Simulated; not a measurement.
## YS: formation energy and pressure as volume per atom varies

All results are calculated. Plane-wave density functional theory, PAW datasets, Gaussian smearing 0.05 eV: one cell in which all forces lie under 0.002 eV/angstrom; stress (xx yy zz yz xz xy) and pressure positive in compression; site moments are of spin alone; formation energy from the elements run alike, uncorrected.

Cell of the first row (space group Pm-3m, No. 221):
```
cell vectors (Å)
   3.3593     0.0000     0.0000
   0.0000     3.3593     0.0000
   0.0000     0.0000     3.3593
atoms (fractions of the cell vectors)
Y   0.00000  0.00000  0.00000
S   0.50000  0.50000  0.50000
```

Settings of every row: paw set soft_2; functional r2SCAN; spin treatment none; moment partition spheres; spin axis none; wave cutoff 500 eV; k mesh 10x10x10; SCF start atoms; lower state search light; symmetry use detected.

Atom first moment, atom hubbard u: 0 on all atoms.

Limits: the cell comes from a prototype or a list of computed structures and needn't be the stable phase.

| row | volume per atom (Å³) | formation energy (eV per atom) | pressure (GPa) |
| --- | --- | --- | --- |
| 1 | 18.954 | -1.8612 | 4.160 |
| 2 | 19.349 | -1.8686 | 1.923 |
| 3 | 19.744 | -1.8708 | -0.092 |
| 4 | 19.806 | -1.8707 | -0.391 |
| 5 | 19.823 | -1.8706 | -0.472 |
| 6 | 20.139 | -1.8683 | -1.907 |
| 7 | 20.534 | ? | ? |
| 8 | 21.126 | -1.8443 | -5.696 |

Question: what formation energy and pressure should row 7 give?

Worked fit of formation energy. Take u = (V_r/V)^(2/3) − 1 with V_r = 19.806 Å³ an atom, which is twice the finite (Eulerian) strain; such expansions in the strain, on which the Birch-Murnaghan equation of state is built, carry the rest volume and the bulk modulus. The shown rows have u = 0.02975, 0.01568, 0.00209, 0, -0.00057, -0.01105, -0.0421. Least squares give formation energy = −1.87069 − 0.0726 × u + 13.164 × u² eV per atom; a straight line predicts inner rows, each left out in turn, worse (root mean square 0.0059 against 3.1e-05 eV per atom). All shown rows lie on it to the printed digit. The withheld row has u = -0.02378, so the fit gives −1.87069 − 0.0726 × (-0.02378) + 13.164 × (-0.02378)² = -1.8615 eV per atom.

The calculation gave -1.8615 eV per atom. The fit meets it to the printed digit.

Worked fit of pressure. Take u = (V_r/V)^(2/3) − 1 with V_r = 19.806 Å³ an atom, which is twice the finite (Eulerian) strain; such expansions in the strain, on which the Birch-Murnaghan equation of state is built, carry the rest volume and the bulk modulus. The shown rows have u = 0.02975, 0.01568, 0.00209, 0, -0.00057, -0.01105, -0.0421. Least squares give pressure = −0.3899 + 141.765 × u + 374 × u² GPa; a straight line predicts inner rows, each left out in turn, worse (root mean square 0.17 against 0.0028 GPa). The rows lie off it by 0.001, -0.002, 0.000, -0.001, -0.001, 0.004, -0.001. The pressure vanishes at u = 0.0027, or V = 19.73 Å³ an atom, and there the bulk modulus at fixed shape and fractions is B = −V dP/dV = (2/3)(1 + u) dP/du = 96.1 GPa. The withheld row has u = -0.02378, so the fit gives −0.3899 + 141.765 × (-0.02378) + 374 × (-0.02378)² = -3.550 GPa.

The calculation gave -3.542 GPa. The fit lies 0.008 GPa (0.081 % of the column's range) below it; its largest miss of a shown row is 0.004 GPa.

Run times: 8 timed runs behind this (r2SCAN single point; inputs of 2 atoms) needed 2.2 to 3.1 s of wall time each (median 2.3 s), on 2 threads of Arm Neoverse V2. Launch command: `dft run input.yaml --threads 2 --pin off --max-ram 2662MiB --backend cpu --events-out ev --progress --plain --runs-dir out`. The hosts were shared with other jobs. The program was a development build.
